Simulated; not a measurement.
# Sb: the cell at several levels of theory

One table from this session's results is given with a row withheld; the runs are named, their logs left out.

Program: an electronic-structure code. PAW datasets, plane waves, zero pressure. All values are calculated for a non-magnetic cell, which may be hypothetical.

## The system as given

The sheet's in-plane cell has a = 4.027 Å, b = 4.027 Å (γ = 120.0°), and its outermost atoms lie 1.53 Å apart along the normal. Sb has 3 Sb at 2.78 Å.

Structure file:

```cif
data_structure
_symmetry_space_group_name_H-M 'P 1'
_symmetry_Int_Tables_number 1
_cell_length_a 4.0274
_cell_length_b 4.0274
_cell_length_c 17.0000
_cell_angle_alpha 90.000
_cell_angle_beta 90.000
_cell_angle_gamma 120.000
_cell_volume 238.79
loop_
_atom_site_label
_atom_site_type_symbol
_atom_site_fract_x
_atom_site_fract_y
_atom_site_fract_z
_atom_site_occupancy
Sb1 Sb 0.33333 0.66667 0.50000 1
Sb2 Sb 0.66667 0.33333 0.58986 1
```
The sheet repeats along a and b alone.

The first run:

Contents of input.yaml:

```yaml
crystal:
  lattice:
    - [4.0273721, 0.0, 0.0]
    - [-2.01368605, 3.4878065491, 0.0]
    - [0.0, 0.0, 17.0]
  atoms:
    - { symbol: Sb, position: [0.3333333333, 0.6666666667, 0.5] }
    - { symbol: Sb, position: [0.6666666667, 0.3333333333, 0.5898602294] }
  periodic: [true, true, false]
kpoints:
  mp_grid: { grid: [6, 6, 1] }
hamiltonian:
  xc: pbe
scf:
  occupations: { method: fermi_dirac, width: 0.02 }
relax:
  f_tol: 0.005
  cell: {}
output:
  write_density: true
  write_potential: true
  elf: true
  volumetric_format: npy
```

Steps of the session up to this table: Relaxing with PBE; Relaxation with r2SCAN; Relaxing with PBEsol; Relaxation with LDA; Relaxing with HSE06.

One table of the session follows, with a row left open; its other results are not shown here.

It belongs to the step «The cells side by side». 

```
 level  a (Å)  area (Å²/atom)
   PBE  4.129           7.383
r2SCAN  4.105           7.297
PBEsol  4.053           7.115
   LDA      ?               ?
 HSE06  4.089           7.238
```

Q: Estimate the row for LDA from the others.

As computed: a (Å): 4.017; area (Å²/atom): 6.987. In the column «a (Å)» it is the lowest.

The area runs from LDA (least) to PBE (most), a spread of 5.7 %, or 2.8 % in length if all axes shared it alike.

Limits of these values: Warnings in the runs' records: band table not solved further, slab cell height set, xc potential rough in thin density.

Wall-clock times with 2 atoms in the input: PBEsol relaxation, 9.6 s; PBE relaxation, 10 s; r2SCAN relaxation, 12 s; LDA relaxation, 12 s; HSE06 relaxation, 2.3 min. They ran on one NVIDIA H100 GPU, with 2 threads of AMD EPYC 7R13 (Zen 3). This isn't a like-for-like benchmark. The hosts were shared, and the program was a development build.
